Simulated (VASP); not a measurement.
A run of VASP 6.6.1:

POSCAR

```
RbCl
1.0
    3.9324528238      0.0000000000      0.0000000000
    0.0000000000      3.9324528238      0.0000000000
    0.0000000000      0.0000000000      3.9324528238
Rb Cl
1 1
Direct
    0.0000000000      0.0000000000      0.0000000000
    0.5000000000      0.5000000000      0.5000000000
```

The input INCAR.step1:

```
ALGO = Normal ; EDIFF = 1E-5
ENCUT = 520 ; GGA = PE
ISIF = 2 ; ISMEAR = 0
LASPH = T ; LCHARG = F
LREAL = F ; LWAVE = T
NBANDS = 15 ; NELM = 100
PREC = Accurate ; SIGMA = 0.01
```

Contents of INCAR.step2:

```
AEXX = 0.25 ; ALGO = Normal
EDIFF = 1E-6 ; ENCUT = 520
GGA = PE ; HFRCUT = -1
ISIF = 2 ; ISMEAR = 0
ISTART = 1 ; LASPH = T
LCHARG = F ; LHFCALC = T
LREAL = F ; LWAVE = F
NBANDS = 15 ; NELM = 100
PREC = Accurate ; PRECFOCK = Normal
SIGMA = 0.01
```

The input KPOINTS:

```
k-points
0
Gamma
  4 4 4
```

Potentials or basis: VASP PAW PBE potentials, release 64 (Rb_sv, Cl).

Run with:

```console
$ cat potpaw_PBE.64/Rb_sv/POTCAR potpaw_PBE.64/Cl/POTCAR > POTCAR
$ cp INCAR.step1 INCAR
$ mpirun -np 1 vasp_std > vasp.out
$ cp INCAR.step2 INCAR
$ mpirun -np 1 vasp_std > vasp.out
```

Hardware: 1 thread of Intel(R) Xeon(R) Platinum 8488C (Sapphire Rapids), on a shared host.

Question: How long does it take, and how much memory?

Answer: Run time: 4.2 min on 1 thread of Intel(R) Xeon(R) Platinum 8488C (Sapphire Rapids) (shared host), peak memory 0.18 GiB. Counts: scf iterations 7, k points 10.
